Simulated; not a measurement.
**Is this TmZn structure stable?**

The cell was reached from a generator's guess, though it ends in a space group that the Crystallography Open Database lists for this formula.

The calculation used DFT PBE, scalar-relativistic, plane waves, PAW, and for the lanthanide a 4f-in-core norm-conserving potential. Cutoff 690 eV, Γ-centred 16×16×16 mesh (2-atom cell), Gaussian smearing of 0.10 eV, no spin polarisation.

```
Tm Zn
1.0
     3.51023    0.00000    0.00000
     0.00000    3.51023    0.00000
     0.00000    0.00000    3.51023
Tm Zn
1 1
Direct
  0.50000 0.50000 0.50000
  0.00000 0.00000 0.00000
```

The zero of energy is the elements' standard structures at the same level; no fitted shifts are applied.

Problem. These tests were run: energy against the elements; phonons at Γ; elastic tensor. What do they show?

Solution.

| test | result |
| --- | --- |
| energy against the elements | −0.38 eV/atom |
| phonons at Γ | lowest optical mode 137 cm⁻¹ |
| elastic tensor | least eigenvalue 46 GPa |

It fails none of these tests. Whether a mixture of other phases lies lower isn't tested here. Phonons away from Γ weren't computed.

The run for the phonons used a 16×16×16 k mesh and Fermi–Dirac smearing of 0.15 eV. The run for the elastic tensor used a 16×16×16 k mesh and Fermi–Dirac smearing of 0.15 eV.

The lanthanide is trivalent by construction, without f bands, f moments or other valences. The reference runs of the other elements, and any phases without the lanthanide, used 420 eV, which shifts energies against them by under 10 meV/atom. The lanthanide's reference is the lowest of its hcp, dhcp and fcc cells.

Wall times, where recorded: PBE single point (2 atoms), 4 s; PBE cell relaxation (2 runs, 2 atoms), 24 to 98 s each; PBE phonon run, 4.6 min; PBE elastic-constant run (2 atoms), 12 min. They ran on one thread of Intel Xeon at 2.5 GHz (Skylake/Cascade Lake). Launch command: `dft run input.yaml --threads 1 --pin off --max-ram 2560MiB --backend cpu --events-out ev --progress --plain --runs-dir out`. Each time covers all that its run computed. The hosts were shared, so the times are rough. The program was a development build.
